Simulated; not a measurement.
Elements on the sites of an ideal zinc blende lattice, at a guessed lattice constant:

```xyz
24
Lattice="-6.0237 -6.0237 0.0000 0.0000 6.0237 6.0237 -6.0237 6.0237 -6.0237" Properties=species:S:1:pos:R:3 pbc="T T T"
Be   -3.0118    0.0000    3.0118
Be   -6.0237    3.0118    3.0118
Zn    0.0000    0.0000    0.0000
Zn   -9.0355    0.0001   -3.0118
Zn   -3.0118    3.0118    0.0000
Zn   -9.0355    3.0119    0.0000
Zn   -6.0237    6.0237    0.0000
Cd    0.0000    3.0118    3.0118
Te   -7.5296    4.5178   -4.5178
Te  -10.5415    1.5060   -4.5178
Te   -7.5296    1.5059   -1.5059
Te   -4.5178    4.5177   -1.5059
Te   -4.5178    1.5059    1.5059
Te   -1.5059    4.5178    1.5059
Te   -7.5296    7.5297   -1.5059
Te  -10.5415    4.5178   -1.5059
Te   -7.5296    4.5177    1.5059
Te   -4.5178    7.5295    1.5059
Te   -4.5178   -1.5059   -1.5059
Te   -1.5059    1.5059   -1.5059
Hg   -3.0118   -3.0118    0.0000
Hg   -6.0237    3.0119   -3.0118
Hg   -6.0237   -0.0001    0.0000
Hg   -3.0118    6.0236    3.0118
```

Cell and atoms were relaxed without symmetry on coarser meshes and computed once more. Theory: DFT PBE, scalar-relativistic, plane waves, PAW.

Cutoff 420 eV; k points 5×5×3 on the computed 24-atom cell (Γ-centred); Gaussian smearing, width 0.02 eV; no spin polarisation.

The relaxation ran on 2×2×2 (shifted) and then 3×3×2 k points with a smearing of 0.1 eV, from sites shaken by 0.02 Å.

Problem. What does the relaxation give?

Solution. A volume of 30.89 Å³/atom and a gap on the mesh of 0.50 eV. It lies 0.32 eV/atom below the elements' standard states (static lattices, no corrections for gases). The atoms leave their sites by 0.20 Å (root mean square) and 0.41 Å at most, and the cell stretches by up to 0.5 % at fixed volume.

```
Be Zn Cd Te Hg
1.0
    -6.27664   -6.30982   -0.01057
     0.01164    6.30870    6.27444
    -6.25169    6.27425   -6.25168
Be Zn Cd Te Hg
2 5 1 12 4
Cartesian
  -3.1882 0.0874 3.1584
  -6.2461 3.1195 3.1310
  -6.2514 0.0993 6.2051
  -9.2926 -0.1950 -3.0743
  -3.0916 3.0848 0.0752
  -9.3743 3.2320 -0.0274
  -6.2699 6.1579 0.0318
  -6.1417 9.3239 -2.9961
  -8.0250 5.0582 -4.7212
  -10.8767 1.2948 -4.6271
  -7.9648 1.5928 -1.5886
  -4.5956 4.6773 -1.4442
  -4.6302 1.6500 1.8256
  -1.5585 4.6027 1.5886
  -7.8796 7.5673 -1.5896
  -10.8174 4.8934 -1.5829
  -7.6936 4.5364 1.6709
  -4.7898 7.9753 1.3469
  -4.8674 4.6127 4.5225
  -7.6970 1.7354 4.6521
  -3.1492 3.1321 6.2515
  -6.3731 3.3002 -3.2077
  -6.2209 0.0611 0.0632
  -3.1657 6.4036 3.0829
```

Spin-orbit coupling is left out, which matters for the bands of heavy elements. An odd mesh misses points on the zone edge, so a gap read on it can be too wide.

Cost: 2 runs of about 35 core-minutes in all (earlier runs that led there not counted), on Arm Neoverse V2 (shared hosts).